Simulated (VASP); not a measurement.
# Fe in VASP: further runs

The runs below take Fe through work function, with PBE, LDA, PBEsol, r2SCAN.

Everything below comes from runs of VASP 6.6.1. Logs are shortened: lines on timing, memory, paths and dates and some standing lists are left out, and cuts for length are marked.

### Step 1. The structure

The cell holds a slab with vacuum, 7 atoms: a = 2.867 Å, b = 2.483 Å, c = 26.164 Å, α = 90.00°, β = 90.00°, γ = 54.74°.

The slab is cut from a database's or a generator's crystal, which needn't be the stable form of the element.

### Step 2. Work function, PBE, collinear spin, ferromagnetic start

Input file INCAR:

```
SYSTEM = Fe
ALGO = Fast
EDIFF = 1E-6
ENCUT = 520
GGA = PE
ISIF = 2
ISMEAR = 0
ISPIN = 2
LASPH = .TRUE.
LCHARG = .TRUE.
LELF = .TRUE.
LMAXMIX = 4
LORBIT = 11
LREAL = .FALSE.
LVACPOTAV = .TRUE.
LVHAR = .TRUE.
LWAVE = .FALSE.
MAGMOM = 3 3 3 3 3 3 3
NELM = 100
PREC = Accurate
SIGMA = 0.1
```

Input file KPOINTS:

```
k-points
0
G
  12 12 1
  0 0 0
```

Input file POSCAR:

```
Fe
1.0
    2.8670000000      0.0000000000      0.0000000000
    1.4335000000      2.0272751417      0.0000000000
    0.0000000000      0.0000000000     26.1636508500
Fe
7
Direct
    0.0000000000      0.0000000000      0.2675467594
    0.5000000000      0.0000000000      0.3450311730
    0.0000000000      0.0000000000      0.4225155865
    0.5000000000      0.0000000000      0.5000000000
    0.0000000000      0.0000000000      0.5774844135
    0.5000000000      0.0000000000      0.6549688270
    0.0000000000      0.0000000000      0.7324532406
```

Potentials or basis: VASP PAW PBE potentials, release 64 (Fe).

The run is started by

```console
cat potpaw_PBE.64/Fe/POTCAR > POTCAR
mpirun -np 1 vasp_std > vasp.out
```

OUTCAR:

```text
SYSTEM = Fe
   EDIFF = 1E-6
   ENCUT = 520
   GGA = PE
   ISIF = 2
   ISMEAR = 0
   ISPIN = 2
   LASPH = .TRUE.
   LORBIT = 11
   LREAL = .FALSE.
   NELM = 100
   PREC = Accurate

 ion  position               nearest neighbor table
   1  0.000  0.000  0.268-   2 2.48   2 2.48   2 2.87   2 2.87
   2  0.500  0.000  0.345-   3 2.48   3 2.48   1 2.48   1 2.48   3 2.87   3 2.87   1 2.87   1 2.87

   3  0.000  0.000  0.423-   2 2.48   2 2.48   4 2.48   4 2.48   2 2.87   2 2.87   4 2.87   4 2.87

   4  0.500  0.000  0.500-   3 2.48   5 2.48   3 2.48   5 2.48   3 2.87   5 2.87   3 2.87   5 2.87

   5  0.000  0.000  0.577-   6 2.48   6 2.48   4 2.48   4 2.48   6 2.87   6 2.87   4 2.87   4 2.87

   6  0.500  0.000  0.655-   5 2.48   5 2.48   7 2.48   7 2.48   5 2.87   5 2.87   7 2.87   7 2.87

   7  0.000  0.000  0.732-   6 2.48   6 2.48   6 2.87   6 2.87

  LATTYP: Found a base centered orthorhombic cell.
 ALAT       =     2.8670000000
 B/A-ratio  =     1.4142135624
 C/A-ratio  =     9.1257938089

  Lattice vectors:

 A1 = (   1.4335000000,  -2.0272751417,   0.0000000000)
 A2 = (   1.4335000000,   2.0272751417,   0.0000000000)
 A3 = (   0.0000000000,   0.0000000000,  26.1636508500)

Analysis of symmetry for initial positions (statically):
=====================================================================
 Subroutine PRICEL returns:
 Original cell was already a primitive cell.

 Routine SETGRP: Setting up the symmetry group for a
 base centered orthorhombic supercell.

 Subroutine GETGRP returns: Found  8 space group operations
 (whereof  8 operations were pure point group operations)
 out of a pool of  8 trial point group operations.

The static configuration has the point symmetry D_2h.

Analysis of symmetry for dynamics (positions and initial velocities):
=====================================================================
 Subroutine PRICEL returns:
 Original cell was already a primitive cell.

 Routine SETGRP: Setting up the symmetry group for a
 base centered orthorhombic supercell.

 Subroutine GETGRP returns: Found  8 space group operations
 (whereof  8 operations were pure point group operations)
 out of a pool of  8 trial point group operations.

The dynamic configuration has the point symmetry D_2h.

Analysis of structural, dynamic, and magnetic symmetry:
=====================================================================
 Subroutine PRICEL returns:
 Original cell was already a primitive cell.

 Routine SETGRP: Setting up the symmetry group for a
 base centered orthorhombic supercell.

 Subroutine GETGRP returns: Found  8 space group operations
 (whereof  8 operations were pure point group operations)
 out of a pool of  8 trial point group operations.

The overall configuration has the point symmetry D_2h.

 Subroutine INISYM returns: Found  8 space group operations
 (whereof  8 operations are pure point group operations),
 and found     1 'primitive' translations

----------------------------------------------------------------------------------------

                                     Primitive cell

  volume of cell :     152.0683

  direct lattice vectors                    reciprocal lattice vectors
     2.867000000  0.000000000  0.000000000     0.348796652 -0.246636478  0.000000000
     1.433500000  2.027275142  0.000000000     0.000000000  0.493272955  0.000000000
     0.000000000  0.000000000 26.163650850     0.000000000  0.000000000  0.038220966

  length of vectors
     2.867000000  2.482894833 26.163650850     0.427186910  0.493272955  0.038220966

  position of ions in fractional coordinates (direct lattice)
     0.000000000  0.000000000  0.267546759
     0.500000000  0.000000000  0.345031173
     0.000000000  0.000000000  0.422515586
     0.500000000  0.000000000  0.500000000
     0.000000000  0.000000000  0.577484414
     0.500000000  0.000000000  0.654968827
[... 62 lines left out ...]
 -0.416667  0.166667  0.000000      4.000000
 -0.333333  0.166667  0.000000      4.000000
 [... further k-points ...]
   k-points           NKPTS =     43   k-points in BZ     NKDIM =     43   number of bands    NBANDS=     44
   number of dos      NEDOS =    301   number of ions     NIONS =      7
   total plane-waves  NPLWV =  84672
   dimension x,y,z NGX =    24 NGY =   18 NGZ =  196
   dimension x,y,z NGXF=    48 NGYF=   36 NGZF=  392
   ions per type =               7
   NGX,Y,Z   is equivalent  to a cutoff of  13.92, 12.05, 12.45 a.u.
   NGXF,Y,Z  is equivalent  to a cutoff of  27.83, 24.10, 24.91 a.u.
 SYSTEM =  Fe
   PREC   = accura    normal or accurate (medium, high low for compatibility)
   ISTART =      0    job   : 0-new  1-cont  2-samecut
   ICHARG =      2    charge: 1-file 2-atom 10-const
   ISPIN  =      2    spin polarized calculation?
   LNONCOLLINEAR =      F non collinear calculations
   LSORBIT =      F    spin-orbit coupling
   LASPH  =      T    aspherical Exc in radial PAW
   ENCUT  =  520.0 eV  38.22 Ry    6.18 a.u.   5.33  4.62 48.65*2*pi/ulx,y,z
   NELM   =    100;   NELMIN=  2; NELMDL= -5     # of ELM steps
   EDIFF  = 0.1E-05   stopping-criterion for ELM
   LREAL  =      F    real-space projection
   EDIFFG = 0.1E-04   stopping-criterion for IOM
   NSW    =      0    number of steps for IOM
   IBRION =     -1    ionic relax: 0-MD 1-quasi-New 2-CG
   NFREE  =      0    steps in history (QN), initial steepest desc. (CG)
   ISIF   =      2    stress and relaxation
   ISYM   =      2    0-nonsym 1-usesym 2-fastsym
   POTIM  = 0.5000    time-step for ionic-motion
   TEBEG  =    0.0;   TEEND  =   0.0 temperature during run
   PSTRESS=    0.0 pullay stress
   NELECT =      56.0000    total number of electrons
   NUPDOWN=      -1.0000    fix difference up-down
   EMIN   =  10.00;   EMAX   =-10.00  energy-range for DOS
   EFERMI =   0.00;   METHOD = LEGACY
   ISMEAR =     0;   SIGMA  =   0.10  broadening in eV -4-tet -1-fermi 0-gaus
   EFERMI_NEDOS =   21; number of points for ismear=-14 and -15
   IALGO  =     68    algorithm
   IMIX   =      4    mixing-type and parameters
     AMIX     =   0.40;   BMIX     =  1.00
     AMIX_MAG =   1.60;   BMIX_MAG =  1.00
  volume/ion in A,a.u.               =      21.72       146.60
  Fermi-wavevector in a.u.,A,eV,Ry     =   1.173432  2.217465 18.734442  1.376943
  Thomas-Fermi vector in A             =   2.309845
   LORBIT       =     11    0 simple, 1 ext, 2 COOP (PROOUT), +10 PAW based schemes
   GGA     = PE    functional components
   LHFCALC =     F    Hartree Fock is set to
   AEXX    =    0.0000 exact exchange contribution
   IVDW    =     0    specifies the selected vdW correction
   LEPSILON=     F    determine dielectric tensor
   LRPA    =     F    only Hartree local field effects (RPA)
 spin polarized calculation
 RMM-DIIS sequential band-by-band and
 Gauss-broadening in eV      SIGMA  =   0.10
  energy-cutoff  :      520.00
  volume of cell :      152.07
 maximum number of plane-waves:      4155
 NGX is ok and might be reduce to    24
   NGX = 11   NGY =  9   NGZ = 97

 number of electron      55.9999990 magnetization      16.8738425

 Free energy of the ion-electron system (eV)
  ---------------------------------------------------
  ext. energy  EPLUGINS =         0.00000000
  ---------------------------------------------------
  free energy    TOTEN  =       -55.90803461 eV

  energy without entropy =      -55.86820947  energy(sigma->0) =      -55.88812204

 E-fermi :   0.9008     XC(G=0):  -7.7345

 val. band max:        0.8997611538   @ k =  -0.0833   0.4167   0.0000
 cond. band min:       0.9040854101   @ k =  -0.3333   0.2500   0.0000
 fundamental gap:      0.0043242563
 Fermi energy:         0.9007886929

 spin component 1

 k-point     1 :       0.0000    0.0000    0.0000
  band No.  band energies     occupation
      1      -7.1199      1.00000
      2      -6.6665      1.00000
      3      -5.8998      1.00000
      4      -4.9914      1.00000
      5      -4.2391      1.00000
      6      -3.9057      1.00000
[... 1021 lines left out ...]
     39       3.2606      0.00000
     40       3.8548      0.00000

 [... further k-points ...]

 spin component 2

 k-point     1 :       0.0000    0.0000    0.0000
  band No.  band energies     occupation
      1      -6.9585      1.00000
      2      -6.4758      1.00000
      3      -5.6686      1.00000
      4      -4.6544      1.00000
      5      -3.6181      1.00000
      6      -2.8627      1.00000
[... 1021 lines left out ...]
     39       4.7153      0.00000
     40       5.0816      0.00000

 [... further k-points ...]

 [bands above 40 left out]

------------------------ aborting loop because EDIFF is reached ----------------------------------------

  FORCE on cell =-STRESS in cart. coord.  units (eV):
  Direction    XX          YY          ZZ          XY          YZ          ZX
  --------------------------------------------------------------------------------------
  -------------------------------------------------------------------------------------
  Total       -4.1407864     -3.5612311     -2.6162507      0.0000000      0.0000000      0.0000000
  in kB      -43.6269322    -37.5207924    -27.5645690      0.0000000      0.0000000      0.0000000
  external PRESSURE =     -36.2374312 kB  Pullay stress =       0.0000000 kB

 VOLUME and BASIS-vectors are now :
 -----------------------------------------------------------------------------
  energy-cutoff  :      520.00
  volume of cell :      152.07
      direct lattice vectors                 reciprocal lattice vectors
     2.867000000  0.000000000  0.000000000     0.348796652 -0.246636478  0.000000000
     1.433500000  2.027275142  0.000000000     0.000000000  0.493272955  0.000000000
     0.000000000  0.000000000 26.163650850     0.000000000  0.000000000  0.038220966

 POSITION                                       TOTAL-FORCE (eV/Angst)
 -----------------------------------------------------------------------------------
      0.00000      0.00000      7.00000        -0.000000     -0.000000      0.248885
      1.43350      0.00000      9.02728         0.000000      0.000000     -0.091452
      0.00000      0.00000     11.05455         0.000000     -0.000000      0.082387
      1.43350      0.00000     13.08183         0.000000      0.000000      0.000000
      0.00000      0.00000     15.10910         0.000000      0.000000     -0.082387
      1.43350      0.00000     17.13638         0.000000      0.000000      0.091452
      0.00000      0.00000     19.16365        -0.000000      0.000000     -0.248885
 -----------------------------------------------------------------------------------
    total drift:                                0.000000     -0.000000     -0.000000

  FREE ENERGIE OF THE ION-ELECTRON SYSTEM (eV)
  ---------------------------------------------------
  free  energy   TOTEN  =       -55.9080346130 eV

  energy  without entropy=      -55.8682094710  energy(sigma->0) =      -55.88812204

 total charge

# of ion       s       p       d       tot
------------------------------------------
    1        0.465   0.375   6.197   7.037
    2        0.469   0.502   6.226   7.197
    3        0.471   0.509   6.214   7.194
    4        0.471   0.511   6.212   7.194
    5        0.471   0.509   6.214   7.194
    6        0.469   0.502   6.226   7.197
    7        0.465   0.375   6.197   7.037
--------------------------------------------------
tot          3.281   3.285  43.485  50.051

 magnetization (x)

# of ion       s       p       d       tot
------------------------------------------
    1       -0.005  -0.015   2.656   2.636
    2       -0.016  -0.056   2.434   2.362
    3       -0.014  -0.059   2.353   2.280
    4       -0.014  -0.060   2.321   2.247
    5       -0.014  -0.059   2.353   2.280
    6       -0.016  -0.056   2.434   2.362
    7       -0.005  -0.015   2.656   2.636
--------------------------------------------------
tot         -0.083  -0.320  17.208  16.805
```

Run time: 22 min. Hardware: 1 thread of Intel Xeon Platinum 8488C (Sapphire Rapids), shared host; peak memory 0.59 GiB.

Results:

* Free energy: -55.9080 eV
* Largest force: 0.249 eV/Å
* Band gap on the k mesh: none (metal or under the smearing width)
* Net moment: 16.87 μB per cell
* Site moments: Fe +2.64, +2.36, +2.28, +2.25 μB
* Valence electrons inside the program's atomic spheres: Fe 7.04, 7.20, 7.19

Forces in eV/Å, atoms in the order of the input:
```
Fe   0.000  0.000  0.249
Fe   0.000  0.000 -0.091
Fe   0.000  0.000  0.082
Fe   0.000  0.000  0.000
Fe   0.000  0.000 -0.082
Fe   0.000  0.000  0.091
Fe   0.000  0.000 -0.249
```

[end of part 1 of 4]
